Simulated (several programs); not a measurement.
**Many methods on one cell: TlI (CsCl type)**

TlI built on the CsCl prototype, relaxed with r2SCAN in the unnamed code, was computed with several methods. Space group Pm-3m (No. 221), cubic; conventional cell a = 4.244 Å, 38.22 Å³ an atom. Around Tl lie 8 I at 3.68 Å; around I lie 8 Tl at 3.68 Å. Spin-unpolarised throughout; all numbers are computed.

```xyz
2
Lattice="4.2441 0.0000 0.0000 0.0000 4.2441 0.0000 0.0000 0.0000 4.2441" Properties=species:S:1:pos:R:3 pbc="T T T"
Tl    0.0000    0.0000    0.0000
I     2.1221    2.1221    2.1221
```

Gaps and times are for a single point on this cell; volume and bulk modulus come from each method's own relaxation or energy curve at fixed shape. Times are rough, from shared hosts (Arm Neoverse V2; Intel Xeon Processor @ 2.50GHz), and each method has its own mesh and cell size. A dagger marks a closed or tiny gap in a crystal that DFT finds insulating: a failure of the method or a wrong SCF state. A star marks a curve whose lowest point is an end point. PM6 (MOPAC), PM7 (MOPAC), GFN1-xTB (tblite), GFN2-xTB (tblite) treat a cluster of cells at its zone centre, which samples few k points: where these miss a band edge, the gap comes out too large for that reason alone. Gaps from k meshes are read at a limited set of points (mesh, symmetry points, PBE's band edges), so each method's own least gap may be somewhat smaller. xTB and the PM methods were fitted mostly to molecules, and can miss a solid's gap by electronvolts. Minimal bases can be far off for gaps. Times of the plane-wave ladder aren't listed, since it ran on unlike processors and cards. GLLB-SC's gap includes the derivative discontinuity. G0W0 is at finite bands, cutoff and mesh. d marks a direct gap, i an indirect one (no mark: not told apart), a dash a value that wasn't computed or didn't pass its checks.

```csv
method,kind,gap (eV),own volume (Å³/atom),bulk modulus (GPa),atoms computed,processor time
PBEsol,semilocal,–,35.42,–,2,–
GFN1-xTB (tblite),tight binding,0.12†,–,–,cluster,–
light PBE (260 eV and a coarse mesh),light plane-wave,1.49 i,–,–,2,0.68 s
GFN2-xTB (tblite),tight binding,1.61,–,–,cluster,–
PM7 (MOPAC),semi-empirical,7.27,–,–,cluster,–
PBE,semilocal,1.73 i,39.41,17,2,–
PM6 (MOPAC),semi-empirical,3.65,–,–,cluster,–
PBE/single zeta (GPAW),small basis,1.81 i,–,–,2,–
PBE/SZV (CP2K),small basis,1.59 i,42.12*,20*,2,–
LDA,semilocal,1.57 i,33.57,–,2,–
r2SCAN,semilocal,2.07 i,38.22,20,2,–
GLLB-SC (GPAW),model potential,3.19,–,–,2,–
PBE/DZVP (CP2K),small basis,1.70 i,39.93,17,2,–
PBE+SOC,semilocal,0.89 i,–,–,2,–
G0W0@LDA (140 eV screening cutoff),many-body,2.53,–,–,2,–
PBE0,hybrid,3.01 i,–,–,2,–
HSE06,hybrid,2.37 i,39.08,–,2,–
Hartree-Fock,exact exchange,7.16 i,–,–,2,–
DDH-PBE0,hybrid,2.47 i,–,–,2,–
r2SCAN0,hybrid,3.25 i,–,–,2,–
G0W0@HSE06 (140 eV screening cutoff),many-body,3.01,–,–,2,–
HSE06+SOC,hybrid,1.45 i,–,–,2,–
G0W0@r2SCAN (210 eV screening cutoff),many-body,2.97,–,–,2,–
G0W0@PBE (220 eV screening cutoff),many-body,2.70,–,–,2,–
```

Against HSE06 (2.37 eV) and with closed or daggered gaps left aside, the nearest gap at the points sampled is that of DDH-PBE0 (+0.10 eV) and the farthest that of PM7 (MOPAC) (+4.90 eV). HSE06 is only a yardstick of convenience, and nearness to it can be luck.

Volumes against r2SCAN's: PBEsol -7.3 %, PBE +3.1 %, LDA -12.2 %, PBE/DZVP (CP2K) +4.5 %, HSE06 +2.2 %.

Only the rows marked +SOC include spin-orbit coupling.
